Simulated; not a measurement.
## A defect in a wire: Ta wire along [110], 5 atoms a period, W in place of one Ta

Wanted: the relaxed defect and the transmission past it, beside the channels of the perfect wire.

Main program and level: unnamed code; DFT PBE, plane waves, PAW; relaxation of a wire's period, in the first sound run; inputs show where later runs differ.

## Step 1: The structure

The cell holds 5 atoms: 5 Ta. Cell: a = 10.120 Å, b = 11.495 Å, c = 4.695 Å, α = 90.0°, β = 90.0°, γ = 90.0°. Vacuum lies along a and b. The structure's axis is c.

## Step 2: The relaxed wire

Band widths follow the bond lengths, so the wire is relaxed first. The atoms and the third cell vector are free; the box across stays fixed as vacuum. A Fermi-Dirac smearing is set since the result may be a metal. The pressure printed is a third of the stress's trace over the whole box, vacuum included; only the stress along the axis is relaxed.

input.yaml

```yaml
crystal:
  lattice:
    - [10.12, 0.0, 0.0]
    - [0.0, 11.495, 0.0]
    - [0.0, 0.0, 4.6951890271]
  atoms:
    - { symbol: Ta, position: [0.5, 0.500008222, 0.0] }
    - { symbol: Ta, position: [0.335968379, 0.500008222, 0.5] }
    - { symbol: Ta, position: [0.5, 0.295780774, 0.5] }
    - { symbol: Ta, position: [0.5, 0.70423567, 0.5] }
    - { symbol: Ta, position: [0.664031621, 0.500008222, 0.5] }
kpoints:
  mp_grid: { grid: [1, 1, 18] }
scf:
  occupations: { method: fermi_dirac, width: 0.05 }
hamiltonian:
  xc: pbe
relax:
  cell: { fix: [a, b, alpha, beta, gamma] }
  max_steps: 60
```

Started as:

```bash
dft run input.yaml --threads 4 --pin off --max-ram 16384MiB --backend cpu --events-out ev --progress --plain --runs-dir out
```

Numbers of over 12 decimals in the logs are rounded to 6 here.

The program printed:

```text
Engine: dft, aarch64-unknown-linux-gnu
Pseudopotentials: kind: paw
Pseudopotential: Ta, paw, valence charge 13, recommended cutoff 420 eV (normal), Ta.paw
Functional definition: PBE
  parameter kappa = 0.804
  parameter beta = 0.066725
  exchange = pbe_x(kappa = kappa, mu = beta*pi^2/3)
  correlation = pbe_c(beta = beta)
Crystal: 5 atoms, lattice volume = 546.189 Å³
Basis set: ecut = 420 eV, 10641 PW (Γ), exchange–correlation on 144×160×64 points (8 copies of the dense FFT grid, shifted against one another)
Bands: 39, of which v1, the nominal top of the filled ones, is band 33 counted from 1 (32 counted from 0)
Symmetry: 8 space group operations
Space group: Pmmm (ITA 47), of the structure as read, at distance tolerance 8.2e-5 Å
k-points: 10 of 18
Non-local potential: Ta, projectors of the file, l = 0: 3, l = 1: 2, l = 2: 2, l = 3: 1
PAW form: soft (Blöchl's): semilocal exchange-correlation on the pseudo side does not see the compensation charge
PAW one-centre angular grid: Ta, 590 points (default); XC on 64 Gauss nodes
Initial density: superposition of atomic densities (neutral atoms: chi_scale 0, normalization atom), corrected by the library's trained network
Initial wavefunctions: pseudopotential atomic-orbital guess
Functional: x = pbe(κ = 0.804, μ = 0.219515), c = pbe(β = 0.066725)
SCF iter   1: F=—  HF=-49645.033136 eV  |F-HF|=—  |Δ(HF+E_count)|=         —  Δρ=7.99e-3  dr2=5.93e-1  ethr=1.77e-3  ⟨swp⟩=8.4  Hψ=1676  notcnv=0
preconditioner: auto → LDOS  [metal: Δε(μ)=0.236 eV  Ē_g=2.245 eV  σ=0.050 eV  W_gap=0.50  n_scr=74 (ndim 8)  ℏωp=7.9 eV  f_vac=0.567  D(μ)=8.32/eV (n_scr^D=44)  β→1.0]
SCF iter   2: F=—  HF=-49645.043156 eV  |F-HF|=—  |Δ(HF+E_count)|=   1.00e-2  Δρ=6.84e-3  dr2=8.27e-1  ethr=9.12e-4  ⟨swp⟩=4.6  Hψ=814  notcnv=0
SCF iter   3: F=—  HF=-49644.969556 eV  |F-HF|=—  |Δ(HF+E_count)|=   7.36e-2  Δρ=1.76e-3  dr2=2.10e-2  ethr=9.12e-4  ⟨swp⟩=3.1  Hψ=612  notcnv=0
SCF iter   4: F=—  HF=-49644.970752 eV  |F-HF|=—  |Δ(HF+E_count)|=   1.20e-3  Δρ=1.10e-3  dr2=2.37e-2  ethr=3.23e-5  ⟨swp⟩=2.1  Hψ=574  notcnv=0
SCF iter   5: F=—  HF=-49644.969575 eV  |F-HF|=—  |Δ(HF+E_count)|=   1.18e-3  Δρ=4.48e-4  dr2=2.45e-3  ethr=3.23e-5  ⟨swp⟩=1.7  Hψ=481  notcnv=0
SCF iter   6: F=—  HF=-49644.969460 eV  |F-HF|=—  |Δ(HF+E_count)|=   1.15e-4  Δρ=2.26e-4  dr2=1.23e-3  ethr=3.77e-6  ⟨swp⟩=2.2  Hψ=517  notcnv=0
SCF iter   7: F=—  HF=-49644.969421 eV  |F-HF|=—  |Δ(HF+E_count)|=   3.92e-5  Δρ=8.05e-5  dr2=1.15e-4  ethr=1.89e-6  ⟨swp⟩=2.0  Hψ=447  notcnv=0
SCF iter   8: F=—  HF=-49644.969425 eV  |F-HF|=—  |Δ(HF+E_count)|=   4.44e-6  Δρ=1.74e-5  dr2=2.84e-6  ethr=1.77e-7  ⟨swp⟩=2.6  Hψ=477  notcnv=0
SCF iter   9: F=—  HF=-49644.969621 eV  |F-HF|=—  |Δ(HF+E_count)|=   1.95e-4  Δρ=6.49e-6  dr2=4.93e-7  ethr=4.37e-9  ⟨swp⟩=2.8  Hψ=562  notcnv=0
SCF iter  10: F=-49644.969621 eV  HF=-49644.969621 eV  |F-HF|=9.98e-9  |Δ(HF+E_count)|=   1.40e-7  Δρ=1.87e-6  dr2=3.53e-8  ethr=1.54e-10  ⟨swp⟩=6.2  Hψ=1551  notcnv=0
SCF 1 converged in 10 iterations: F = -49644.969621 eV  dr2 = 3.53e-8
  greatest PAW one-centre occupation: 0.999 electrons in one spin orbital (limit 2), on the Ta atom at site 4 (counted from 0), in its partial waves of l = 0
relax step   1: F+E_penalty+E_count = -49644.96962069 eV  Δ(F+E_penalty+E_count) = +0.000e0 eV  max|allowed force component| = 5.323e0 eV/Å  Δτ_max = 0.0000 Å  P = -5.391 GPa  Ω = 546.189 Å³  fix = [a, b, alpha, beta, gamma]  reactions: a -3.755, b -7.311 GPa  (10 SCF iters, dr2 threshold 1.00e-7 eV, accepted)
Crystal: 5 atoms, lattice volume = 540.433 Å³
Basis set: ecut = 420 eV, 10557 PW (Γ), exchange–correlation on 144×160×64 points (8 copies of the dense FFT grid, shifted against one another)
Initial density: handed on by an earlier stage of this run
Initial wavefunctions: those handed on with the density
iter 1 solved again at ethr=2.93e-3 eV; its pass at ethr=3.10e-3 eV (dr2=1.91e0 eV) is discarded
SCF iter   1: F=—  HF=-49647.906707 eV  |F-HF|=—  |Δ(HF+E_count)|=         —  Δρ=1.23e-2  dr2=1.95e0  ethr=2.93e-3  ⟨swp⟩=1.0  Hψ=2269  notcnv=0
preconditioner: auto → LDOS  [metal: Δε(μ)=0.032 eV  Ē_g=2.707 eV  σ=0.050 eV  W_gap=0.16  n_scr=74 (ndim 8)  ℏωp=8.0 eV  f_vac=0.607  D(μ)=6.58/eV (n_scr^D=26)  β→1.0]
SCF iter   2: F=—  HF=-49648.094930 eV  |F-HF|=—  |Δ(HF+E_count)|=   1.88e-1  Δρ=1.26e-2  dr2=3.69e0  ethr=2.93e-3  ⟨swp⟩=4.3  Hψ=804  notcnv=0
SCF iter   3: F=—  HF=-49647.623964 eV  |F-HF|=—  |Δ(HF+E_count)|=   4.71e-1  Δρ=1.85e-3  dr2=3.50e-2  ethr=2.93e-3  ⟨swp⟩=3.2  Hψ=741  notcnv=0
SCF iter   4: F=—  HF=-49647.625856 eV  |F-HF|=—  |Δ(HF+E_count)|=   1.89e-3  Δρ=5.51e-4  dr2=4.41e-3  ethr=5.38e-5  ⟨swp⟩=3.1  Hψ=721  notcnv=0
SCF iter   5: F=—  HF=-49647.625842 eV  |F-HF|=—  |Δ(HF+E_count)|=   1.44e-5  Δρ=2.29e-4  dr2=5.64e-4  ethr=6.78e-6  ⟨swp⟩=2.0  Hψ=518  notcnv=0
SCF iter   6: F=—  HF=-49647.626014 eV  |F-HF|=—  |Δ(HF+E_count)|=   1.73e-4  Δρ=1.58e-4  dr2=3.80e-4  ethr=8.67e-7  ⟨swp⟩=2.5  Hψ=676  notcnv=0
SCF iter   7: F=—  HF=-49647.626230 eV  |F-HF|=—  |Δ(HF+E_count)|=   2.16e-4  Δρ=5.02e-5  dr2=3.85e-5  ethr=5.84e-7  ⟨swp⟩=2.0  Hψ=494  notcnv=0
SCF iter   8: F=—  HF=-49647.626236 eV  |F-HF|=—  |Δ(HF+E_count)|=   5.32e-6  Δρ=1.32e-5  dr2=2.03e-6  ethr=5.93e-8  ⟨swp⟩=2.0  Hψ=513  notcnv=0
SCF iter   9: F=—  HF=-49647.626236 eV  |F-HF|=—  |Δ(HF+E_count)|=   7.26e-7  Δρ=6.18e-6  dr2=6.46e-7  ethr=7.69e-10  ⟨swp⟩=6.1  Hψ=1590  notcnv=0
SCF iter  10: F=-49647.626236 eV  HF=-49647.626236 eV  |F-HF|=3.73e-8  |Δ(HF+E_count)|=   1.48e-8  Δρ=2.36e-6  dr2=5.78e-8  ethr=7.69e-10  ⟨swp⟩=5.0  Hψ=1306  notcnv=0
SCF 2 converged in 10 iterations: F = -49647.626236 eV  dr2 = 5.78e-8
  greatest PAW one-centre occupation: 1.000 electrons in one spin orbital (limit 2), on the Ta atom at site 4 (counted from 0), in its partial waves of l = 0
relax step   2: F+E_penalty+E_count = -49647.62623644 eV  Δ(F+E_penalty+E_count) = -2.657e0 eV  max|allowed force component| = 3.254e0 eV/Å  Δτ_max = 0.1950 Å  P = -3.020 GPa  Ω = 540.433 Å³  energy of the carried Pulay correction = +2.620e-4 eV  fix = [a, b, alpha, beta, gamma]  reactions: a -1.327, b -4.131 GPa  (10 SCF iters, dr2 threshold 5.00e-7 eV, accepted)
Crystal: 5 atoms, lattice volume = 532.560 Å³
Basis set: ecut = 420 eV, 10441 PW (Γ), exchange–correlation on 144×160×64 points (8 copies of the dense FFT grid, shifted against one another)
iter 1 solved again at ethr=2.18e-3 eV; its pass at ethr=3.10e-3 eV (dr2=1.42e0 eV) is discarded
SCF iter   1: F=—  HF=-49648.587208 eV  |F-HF|=—  |Δ(HF+E_count)|=         —  Δρ=1.23e-2  dr2=1.46e0  ethr=2.18e-3  ⟨swp⟩=1.0  Hψ=2206  notcnv=0
[...]
SCF iter   8: F=—  HF=-49648.353630 eV  |F-HF|=—  |Δ(HF+E_count)|=   2.14e-6  Δρ=7.49e-6  dr2=5.19e-7  ethr=2.53e-8  ⟨swp⟩=2.0  Hψ=517  notcnv=0
SCF iter   9: F=-49648.353630 eV  HF=-49648.353630 eV  |F-HF|=4.88e-8  |Δ(HF+E_count)|=   2.44e-7  Δρ=3.07e-6  dr2=9.48e-8  ethr=7.69e-10  ⟨swp⟩=6.0  Hψ=1464  notcnv=0
SCF 3 converged in 9 iterations: F = -49648.353630 eV  dr2 = 9.48e-8
relax step   3: F+E_penalty+E_count = -49648.35363025 eV  Δ(F+E_penalty+E_count) = -7.274e-1 eV  max|allowed force component| = 8.456e-1 eV/Å  Δτ_max = 0.1948 Å  P = -0.376 GPa  Ω = 532.560 Å³  energy of the carried Pulay correction = +6.248e-4 eV  fix = [a, b, alpha, beta, gamma]  reactions: a +0.225, b +1.014 GPa  (9 SCF iters, dr2 threshold 5.00e-7 eV, accepted)
[...]
relax step   4: F+E_penalty+E_count = -49648.67422157 eV  Δ(F+E_penalty+E_count) = -3.206e-1 eV  max|allowed force component| = 3.991e-1 eV/Å  Δτ_max = 0.0457 Å  P = -0.215 GPa  Ω = 505.924 Å³  energy of the carried Pulay correction = +1.893e-3 eV  fix = [a, b, alpha, beta, gamma]  reactions: a +0.403, b -0.143 GPa  (8 SCF iters, dr2 threshold 5.00e-7 eV, accepted)
[...]
relax step   5: F+E_penalty+E_count = -49648.74510591 eV  Δ(F+E_penalty+E_count) = -7.088e-2 eV  max|allowed force component| = 3.576e-1 eV/Å  Δτ_max = 0.1069 Å  P = +0.277 GPa  Ω = 478.615 Å³  energy of the carried Pulay correction = +3.261e-3 eV  fix = [a, b, alpha, beta, gamma]  reactions: a -0.054, b +0.488 GPa  (8 SCF iters, dr2 threshold 5.00e-7 eV, accepted)
[...]
relax step   6: F+E_penalty+E_count = -49648.76367378 eV  Δ(F+E_penalty+E_count) = -1.857e-2 eV  max|allowed force component| = 9.111e-2 eV/Å  Δτ_max = 0.0288 Å  P = -0.058 GPa  Ω = 486.247 Å³  energy of the carried Pulay correction = +2.872e-3 eV  fix = [a, b, alpha, beta, gamma]  reactions: a -0.081, b -0.013 GPa  (7 SCF iters, dr2 threshold 5.00e-7 eV, accepted)
[...]
relax step   7: F+E_penalty+E_count = -49648.76416577 eV  Δ(F+E_penalty+E_count) = -4.920e-4 eV  max|allowed force component| = 2.547e-2 eV/Å  Δτ_max = 0.0074 Å  P = +0.028 GPa  Ω = 486.093 Å³  energy of the carried Pulay correction = +2.879e-3 eV  fix = [a, b, alpha, beta, gamma]  reactions: a +0.043, b +0.025 GPa  (6 SCF iters, dr2 threshold 5.00e-7 eV, accepted)
[...]
relax step   8: F+E_penalty+E_count = -49648.76421039 eV  Δ(F+E_penalty+E_count) = -4.462e-5 eV  max|allowed force component| = 2.547e-4 eV/Å  Δτ_max = 0.0018 Å  P = +0.012 GPa  Ω = 486.063 Å³  energy of the carried Pulay correction = +2.881e-3 eV  fix = [a, b, alpha, beta, gamma]  reactions: a +0.015, b +0.020 GPa  (6 SCF iters, dr2 threshold 4.05e-8 eV, accepted)
Basis set: ecut = 420 eV, 9451 PW (Γ), exchange–correlation on 144×160×60 points (8 copies of the dense FFT grid, shifted against one another)
Initial wavefunctions: pseudopotential atomic-orbital guess (no wavefunctions were taken with the density)
iter 1 solved again at ethr=3.34e-6 eV; its pass at ethr=3.10e-3 eV (dr2=2.17e-3 eV) is discarded
SCF iter   1: F=—  HF=-49648.762446 eV  |F-HF|=—  |Δ(HF+E_count)|=         —  Δρ=4.95e-5  dr2=1.36e-6  ethr=3.34e-6  ⟨swp⟩=3.8  Hψ=2647  notcnv=0
eigensolver tolerance schedule: the retry pair's looser diagonalisation over-reported the residual by 1593.22 of it (diagonalisation noise at an unbounded share of the residual, at the tolerance the schedule requests for it); recorded, not acted on — ethr = c·dr2/N_el stays at c = 1.0e-1
preconditioner: auto → LDOS  [metal: Δε(μ)=0.059 eV  Ē_g=2.824 eV  σ=0.050 eV  W_gap=0.28  n_scr=62 (ndim 8)  ℏωp=8.4 eV  f_vac=0.611  D(μ)=4.72/eV (n_scr^D=16)  β→1.0]
SCF iter   2: F=—  HF=-49648.762686 eV  |F-HF|=—  |Δ(HF+E_count)|=   2.41e-4  Δρ=8.10e-6  dr2=5.73e-7  ethr=2.09e-9  ⟨swp⟩=3.7  Hψ=1033  notcnv=0
SCF iter   3: F=—  HF=-49648.762686 eV  |F-HF|=—  |Δ(HF+E_count)|=   4.35e-8  Δρ=4.43e-6  dr2=4.41e-7  ethr=8.82e-10  ⟨swp⟩=2.0  Hψ=662  notcnv=0
SCF iter   4: F=—  HF=-49648.762686 eV  |F-HF|=—  |Δ(HF+E_count)|=   5.80e-8  Δρ=1.69e-6  dr2=5.11e-8  ethr=6.79e-10  ⟨swp⟩=2.0  Hψ=464  notcnv=0
SCF iter   5: F=—  HF=-49648.762686 eV  |F-HF|=—  |Δ(HF+E_count)|=   1.03e-8  Δρ=3.68e-7  dr2=2.33e-9  ethr=7.86e-11  ⟨swp⟩=2.0  Hψ=512  notcnv=0
SCF iter   6: F=—  HF=-49648.762686 eV  |F-HF|=—  |Δ(HF+E_count)|=  2.84e-10  Δρ=7.14e-8  dr2=5.73e-11  ethr=3.58e-12  ⟨swp⟩=2.3  Hψ=591  notcnv=0
SCF iter   7: F=-49648.762686 eV  HF=-49648.762686 eV  |F-HF|=1.46e-11  |Δ(HF+E_count)|=    0.00e0  Δρ=3.16e-8  dr2=1.44e-11  ethr=1.00e-12  ⟨swp⟩=5.4  Hψ=1490  notcnv=0
SCF 9 converged in 7 iterations: F = -49648.762686 eV  dr2 = 1.44e-11
relax step   9: F+E_penalty+E_count = -49648.76268626 eV  Δ(F+E_penalty+E_count) = +1.524e-3 eV  max|allowed force component| = 3.459e-4 eV/Å  Δτ_max = 0.0000 Å  P = +0.009 GPa  Ω = 486.063 Å³  fix = [a, b, alpha, beta, gamma]  reactions: a +0.015, b +0.019 GPa  stress off target by 5.73e-3 GPa on what of the cell is left free  SCF on the basis re-selected at this cell (its energy is not comparable with the rows above)  (7 SCF iters)
basis re-selected at this cell: Δ(F+E_penalty+E_count) = +1.524e-3 eV, ΔP = -0.003 GPa vs the last step (what re-selecting the basis moved, of the pressure what is left beyond the Pulay correction that the steps carried, after the strain that the cell walked since its last selection, with what the two solves' SCF thresholds leave and, on support functions, any second-order correction that the steps lacked; it is no measure of the basis error at this ecutwfc). The dense FFT grid was sized anew with the basis: this SCF ran on 72×80×30 points, the steps before it on 72×80×32, so part of this shift can come from that change (see relax.cell in the input reference). [rest of the remark cut]
SCF converged after 7 iterations
Free energy (F): -49648.762686 eV
Harris-Foulkes:  -49648.762686 eV  (|F-HF|=1.46e-11)
Internal energy: -49648.721489 eV  (E = F + TS)
E sigma→0 (E₀):  -49648.742087 eV
Entropy (-TS):   -0.041198 eV (-8.240 meV/atom)
Fermi energy:    0.896048 eV
--- Per-component energies (eV) ---
  E_band       = -1674.317613
  E_kinetic    = 1820.614763
  E_local      = -18513.494615  (includes V_loc(G=0)·N_el)
  E_nonlocal   = 84.907768
  E_hartree    = 8251.267604
  E_xc         = -1080.684271
  E_vxc        = -1004.542127  (∫ρ·V_xc dr)
  E_paw        = -41984.028095  (= ΣΔE_a)
  E_vpaw       = -564.339499  (= ΣTr[D̂ρ^β])
  E_aug_tail   = 0.000743  (compensation charges beyond the density's cutoff)
  E_ewald      = 1772.694614
  E_smearing   = -0.041198  (= −TS)
  E_closure    = 0.000000  (closes the sum)
  Σ components = -49648.762686   (vs F -49648.762686, Δ=0.00e0)
--- Forces (eV/Å), atoms counted from 1 ---
  atom   1  Ta    -0.00000000     0.00000000     0.00000000
  atom   2  Ta    -0.00017461     0.00000000     0.00000000
  atom   3  Ta     0.00000000    -0.00034591     0.00000000
  atom   4  Ta     0.00000000     0.00034591     0.00000000
  atom   5  Ta     0.00017461     0.00000000     0.00000000
  max |Σ_I F_I| component: 2.71e-20 eV/Å
--- Stress (GPa, compression-positive) ---
        0.014579       0.000000       0.000000
        0.000000       0.018959       0.000000
        0.000000       0.000000      -0.005730
  P = ⅓ Tr σ = 0.0093 GPa (0.093 kbar)
--- Relaxed structure (8 steps of the walk, 8 accepted, 1 SCFs on fresh bases) ---
  F+E_penalty+E_count = -49648.76268626 eV   max|allowed force component| = 3.459e-4 eV/Å   (the final SCF, on the basis selected at the relaxed cell)
  cell:  # Å, volume = 486.0629 Å³
    - [10.12, 0.0, 0.0]
    - [0.0, 11.495, 0.0]
    - [0.0, 0.0, 4.178333]
  atoms:
    - { symbol: Ta, position: [0.5, 0.500008222, 0.0] }
    - { symbol: Ta, position: [0.341462, 0.500008222, 0.5] }
    - { symbol: Ta, position: [0.5, 0.327172, 0.5] }
    - { symbol: Ta, position: [0.5, 0.672844, 0.5] }
    - { symbol: Ta, position: [0.658538, 0.500008222, 0.5] }
```

The job ended after 31 s (4 threads of Arm Neoverse V1, shared host; peak memory 0.93 GiB).

The steps of the relaxation:

```csv
step,energy less that of the first step (eV),largest force component (eV/Å),pressure (GPa),volume (Å³)
1,0.0000,5.3230,-5.39,546.19
2,-2.6566,3.2543,-3.02,540.43
3,-3.3840,0.8456,-0.38,532.56
4,-3.7046,0.3991,-0.21,505.92
5,-3.7755,0.3576,0.28,478.61
6,-3.7941,0.0911,-0.06,486.25
7,-3.7945,0.0255,0.03,486.09
8,-3.7946,0.0003,0.01,486.06
9*,-3.7931,0.0003,0.01,486.06
```

Relaxation steps marked * repeat the geometry before them on a plane-wave basis chosen anew for their cell, so energy and pressure can jump there.

Forces are held to the 8 operations that the run works with; a distortion that breaks them can't arise in this run.

```csv
cell as run,before,after,change
c (Å),4.695,4.178,-11.0 %
```

The atoms that moved most (Å, along periodic axes as changes of fractional coordinates times the final cell, across vacuum about the mean position):

```csv
atom,dx,dy,dz,length
Ta4,0.000,-0.361,0.000,0.361
Ta3,0.000,0.361,0.000,0.361
Ta5,-0.056,0.000,0.000,0.056
Ta2,0.056,0.000,0.000,0.056
```

Final coordinates:

```cif
data_structure
_symmetry_space_group_name_H-M 'P 1'
_symmetry_Int_Tables_number 1
_cell_length_a 10.1200
_cell_length_b 11.4950
_cell_length_c 4.1783
_cell_angle_alpha 90.000
_cell_angle_beta 90.000
_cell_angle_gamma 90.000
_cell_volume 486.06
loop_
_atom_site_label
_atom_site_type_symbol
_atom_site_fract_x
_atom_site_fract_y
_atom_site_fract_z
_atom_site_occupancy
Ta1 Ta 0.50000 0.50001 0.00000 1
Ta2 Ta 0.34146 0.50001 0.50000 1
Ta3 Ta 0.50000 0.32717 0.50000 1
Ta4 Ta 0.50000 0.67284 0.50000 1
Ta5 Ta 0.65854 0.50001 0.50000 1
```

This step gave:

| Quantity | Value |
| --- | --- |
| energy at zero smearing | -49648.7421 eV |
| cell length along the wire | 4.178 Å |

The cell's length comes to 4.178 Å with spin left out.

[end of part 1 of 5]

[Logs are printed without paths, hosts, clocks, repeated set-up lines and the standing remarks that a program may print on its own settings, such as how far it seeks lower states.]

[Hosts, paths, dates, database ids (printed as entryN), source tags and the programs' standing remarks are cut or masked in the printed files.]
